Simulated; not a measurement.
Computed with DFT PBE, scalar-relativistic, plane waves, PAW. Settings: cutoff 420 eV, Γ-centred meshes spaced at most about 0.3 Å⁻¹, and about 0.25 Å⁻¹ or finer for metals (2π included), Gaussian smearing. No spin polarisation.

All energies are static (0 K, no zero-point motion).

Compare these two cells of Zn₃GeN, each relaxed at this level.

A.

```xyz
5
Lattice="3.3716 0.0000 0.0000 0.0000 3.3716 0.0000 0.0000 0.0000 7.2987" Properties=species:S:1:pos:R:3 pbc="T T T"
Zn    1.6858    1.6858    4.8076
Zn    1.6858    1.6858    2.4911
Zn    0.0000    0.0000    0.0000
Ge    1.6858    1.6858    0.0000
N     0.0000    0.0000    3.6494
```

B.

```xyz
5
Lattice="5.2621 0.0000 0.0000 -2.6310 4.5571 0.0000 0.0000 0.0000 3.8032" Properties=species:S:1:pos:R:3 pbc="T T T"
Zn    2.6310    0.0000    1.9016
Zn   -1.3155    2.2785    1.9016
Zn    1.3155    2.2785    1.9016
Ge    0.0000    0.0000    1.9016
N     0.0000    0.0000    0.0000
```

Question: Which is lower in energy, and by how much?

Answer: B is lower, by 203 meV/atom. A has space group P4/mmm (No. 123), 16.6 Å³/atom and no gap on its mesh; B has space group P6/mmm (No. 191), 18.2 Å³/atom and no gap. Counting Ge or N atoms around Zn (for each partner element, those within 1.25 times its shortest distance or 1.15 times the sum of covalent radii, where it is the nearest in units of that sum or under 1.3; a slash parts the counts of unlike sites), A has Zn 1/4 and B has Zn 2. The lower one is the more open, so pressure narrows the difference. Even the lower one lies +0.66 eV/atom against the reference forms of the elements (uncorrected), so neither is stable at this level. In A, around Zn on a site of symmetry 4mm lie 1 Zn at 2.32 Å, 1 Ge at 2.49 Å and 4 N at 2.65 Å; Ge has 6 Zn at 2.38–2.49 Å; N is surrounded by 8 Zn at 2.65 Å; 1 more site not described. In B, around Zn lie 4 Zn at 2.63 Å and 2 Ge at 2.63 Å; around Ge lie 2 N at 1.90 Å and 6 Zn at 2.63 Å; N is surrounded by 2 Ge at 1.90 Å. Both come from invented guesses. The lowest form computed isn't among them: it has space group P4mm (No. 99), 15.9 Å³/atom and lies 0.46 eV/atom below the best shown.

Cells relaxed within their symmetry can be saddle points. Some structure types and database cells were kept out of the candidates from the start, so a known form may be missing.

The preference for B probably comes from how nitrogen is bound. In A it sits in a cage of 8 Zn at 2.65 Å, well beyond a normal Zn–N bond, so nitrogen's strong, directional 2p bonding is poorly used. B replaces these weak contacts with two Ge–N bonds of 1.90 Å, close to the usual covalent length. The resulting linear Ge–N–Ge bridges hold the flat Zn–Ge layers apart, which explains why the lower-energy cell is also the more open one. The gain is only partial: two-coordinate nitrogen is still undersaturated compared with the three or four neighbours typical of nitrides, and zinc is left without any close nitrogen.

The missing gap doesn't distinguish the two bonding patterns, since one formula unit per cell has an odd number of electrons and must leave a band partly filled when spins are paired. Even the P4mm form remains above the elements on the energies given, so the ranking offers no support for a thermodynamically stable Zn₃GeN.
